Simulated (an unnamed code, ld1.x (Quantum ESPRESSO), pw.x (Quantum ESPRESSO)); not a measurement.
## phosphorus: does the TM potential hold in the solid?

- Element: phosphorus (P)
- Generator: ld1.x (Quantum ESPRESSO) 7.5
- Type: norm-conserving Troullier–Martins (Kleinman–Bylander form)
- Functional: PBE
- Relativity: scalar-relativistic
- Frozen core: [Ne]
- Valence charge: 5
- Reference configuration: 3s2 3p3
- Partial waves: 3p (bound): rc 1.80 bohr; 3d channel at 0.2 Ry: rc 1.55 bohr; 3s (bound): rc 1.50 bohr
- Local potential: the s channel
- Core correction: Bessel-smoothed model core, default radius (core density twice the valence density)

Atomic tests: cutoffs needed: 21 Ry and 50 Ry (the cutoffs (Ry, on a coarse ladder) from which the occupation-weighted sum of valence levels, in a spherical-Bessel basis at the reference potential, stays within 10 and 1 mRy of its value at 400 Ry); ghost test: no extra level below or beside the all-electron valence levels (p, d, s, f tested) (spherical-Bessel basis up to 400 Ry, 20 bohr box); largest excitation error: +150 meV (all-electron minus pseudo) for 3s1 3p0, out of 7 test configurations.

Crystal test: bcc P in pw.x 7.5, no spin, 15³ k-points, Fermi–Dirac smearing 0.01 Ry, cutoffs 60/240 Ry. The reference is all-electron LAPW (unnamed code) with the same functional, mesh and smearing; V0 and B0 come from Birch–Murnaghan fits to the pressures at five volumes. Errors are pseudo minus all-electron; Δ is the rms difference of the E(V) curves that follow from these fits, minima aligned, over ±6 % about the mean V0. Mesh and smearing are coarse, so the numbers serve the comparison and aren't converged zero-temperature values; the lattice is a test structure that the element need not adopt.

All-electron: a0 = 3.052 Å (V0 = 14.22 Å³/atom), B0 = 95.6 GPa.

Q: How far does the potential miss the all-electron equation of state?

A: mean pressure error (GPa): -0.15; a0 (Å): 3.051; a0 error (%): -0.05; B0 error (%): +0.6; Δ (meV/atom): 0.5.

| V (Å³/atom) | P all-electron (GPa) | P pseudo (GPa) |
| --- | --- | --- |
| 13.593 | 4.70 | 4.55 |
| 13.950 | 1.90 | 1.75 |
| 14.308 | -0.58 | -0.73 |
| 14.666 | -2.78 | -2.93 |
| 15.023 | -4.74 | -4.89 |

Q: At the middle volume, how do free energy and pressure move when the wave cutoff is lowered (ecutrho kept at four times it)?

A:

```tsv
cutoff (Ry)	shift of F (meV/atom)	shift of P (GPa)
27	+124.3	+0.54
36	+65.5	-1.84
48	+8.3	-0.58
```

The 8 pw.x runs together took about 44 s on one core of a shared server CPU.
